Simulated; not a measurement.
## Forms of In6As: one energy to predict

Theory: DFT PBE, scalar-relativistic, plane waves, PAW. All cells share a 420 eV cutoff and Γ-centred k meshes spaced about 0.3 Å⁻¹ or finer (0.25 for metals, 2π included). No spin polarisation.

All energies are static (0 K, no zero-point motion). Rows are sorted by volume; energies count from the lowest form computed. Coordination counts In atoms around As (those within 1.25 times the shortest such distance or 1.15 times the sum of covalent radii; a plus sign parts nearer from farther groups; the shortest distance is added where it is long for a bond). The table shows 5 of 6 forms computed.

| row | form | source | atoms | coordination | V (Å³/atom) | gap on mesh (eV) | ΔE (meV/atom) |
| --- | --- | --- | --- | --- | --- | --- | --- |
| 1 | R-3 | invented | 7 | As 6 | 27.3 | 0 | 0 |
| 2 | P6/mmm | invented | 7 | As 8 | 27.4 | 0 | ? |
| 3 | P4/nmm | invented | 14 | As 4+4 | 28.0 | 0 | 5 |
| 4 | Fm-3m | invented | 7 | As 12 from 3.3 Å | 28.2 | 0 | 70 |
| 5 | P-31m | invented | 7 | As 6 | 28.3 | 0 | 24 |

The cell of row 2:

```xyz
7
Lattice="6.1767 0.0000 0.0000 -3.0883 5.3491 0.0000 0.0000 0.0000 5.8101" Properties=species:S:1:pos:R:3 pbc="T T T"
In    0.0000    3.5661    0.0000
In    3.0883    1.7830    0.0000
In    3.0883    0.0000    2.9051
In   -1.5442    2.6746    2.9051
In    1.5442    2.6746    2.9051
In    0.0000    0.0000    0.0000
As    0.0000    0.0000    2.9051
```

Problem. Estimate the missing energy, and say where the row ranks.

Solution. 67 meV/atom, which puts it above row 5 and level, within the accuracy, with row 4. Counting In atoms around As, row 2 has As 8 and the lowest form (row 1) has As 6.

An observed structure of this formula, if there is one, may be missing.

The k mesh leaves some 4 meV/atom of noise in the energy of each metallic cell. Cells relaxed within their symmetry can be saddle points. Some types were kept out of the candidates beforehand, so the set may lack a known form.

Wall times, where recorded: PBE cell relaxation (12 runs, 7 to 14 atoms), 11 s to 11 min each on one thread; PBE phonon run, 7.3 min on 3 threads. They ran on Intel Xeon at 2.7 GHz. Launch command of the longest: `dft run input.yaml --threads 1 --pin off --max-ram 2560MiB --backend cpu --events-out ev --progress --plain --runs-dir out`. The times give a sense of scale, and aren't a controlled comparison. The hosts were shared, so the times are rough. The program was a development build.
